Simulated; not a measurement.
Runs of the program on SnS. The structure is orthorhombic, space group Cmmm (No. 65). Conventional cell: a = 3.709 Å, b = 5.301 Å, c = 5.194 Å, α = 90.00°, β = 90.00°, γ = 90.00°. Sn (site symmetry mmm) is surrounded by 4 S at 3.19 Å and 4 Sn at 3.23 Å. Around S (site symmetry mmm) lie 4 Sn at 3.19 Å and 4 S at 3.23 Å. The cell was built by a generator and needn't be a form met in nature.

```tsv
task	level	cell	smearing	gap on the mesh (eV)	pressure (GPa)	relaxed volume (Å³/atom)
relaxation of cell and atoms	PBEsol+D3(BJ)	relaxed	fermi-dirac 0.05 eV	none	0.0	20.15
single point	PBE	as given	gaussian 0.026 eV	none	-5.7	-
single point	PBE	as given	gaussian 0.022 eV	none	-5.7	-
single point	PBE	as given	gaussian 0.024 eV	none	-5.7	-
relaxation of cell and atoms	PBEsol+D4	relaxed	fermi-dirac 0.05 eV	none	0.0	(a)
single point	PBE	as given	gaussian 0.019 eV	none	-5.7	-
single point	PBE	as given	gaussian 0.023 eV	none	-5.7	-
relaxation of cell and atoms	PBE+D4	relaxed	fermi-dirac 0.05 eV	none	0.0	21.48
single point	PBE	as given	gaussian 0.02 eV	none	-5.7	-
single point	PBE	as given	gaussian 0.013 eV	none	-5.7	-
single point	PBE	as given	gaussian 0.017 eV	none	-5.7	-
single point	PBE	as given	gaussian 0.016 eV	none	-5.7	-
```

Alike in all rows: potentials or basis built-in PAW; no spin polarisation; k mesh 9 × 9 × 5; cutoff (eV) 420.

**Question.** Estimate the missing entries.

**Answer.** (a) 20.49.

Caveats: the volume moved by over 15 % (some runs); the plane-wave basis is chosen anew once the cell has moved, so the energies of steps on either side of that aren't comparable (some runs); pairwise dispersion overbinds metals, which lowers pressure and volume (some runs); the PAW data sets come from PBE, with cores solved anew for the run's functional, which leaves a small shift of forces and pressure (some runs).

A k mesh can miss the band edges, and the runs leave out spin-orbit coupling on Sn.

A gap of «none» marks a metal or a gap under the smearing width.

Wall-clock times with 2 atoms in the input: PBE single point (9 runs), 1.9 to 2.6 s each; PBE+D4 cell relaxation, 35 s; PBEsol+D4 cell relaxation, 36 s; PBEsol+D3(BJ) cell relaxation, 36 s. They ran on 2 threads of Arm Neoverse V1. Launch command: `dft run input.yaml --threads 2 --pin off --max-ram 5632MiB --backend cpu --events-out ev --progress --plain --runs-dir out`. Each time covers all that its run computed. The hosts were shared, and the program was a development build.
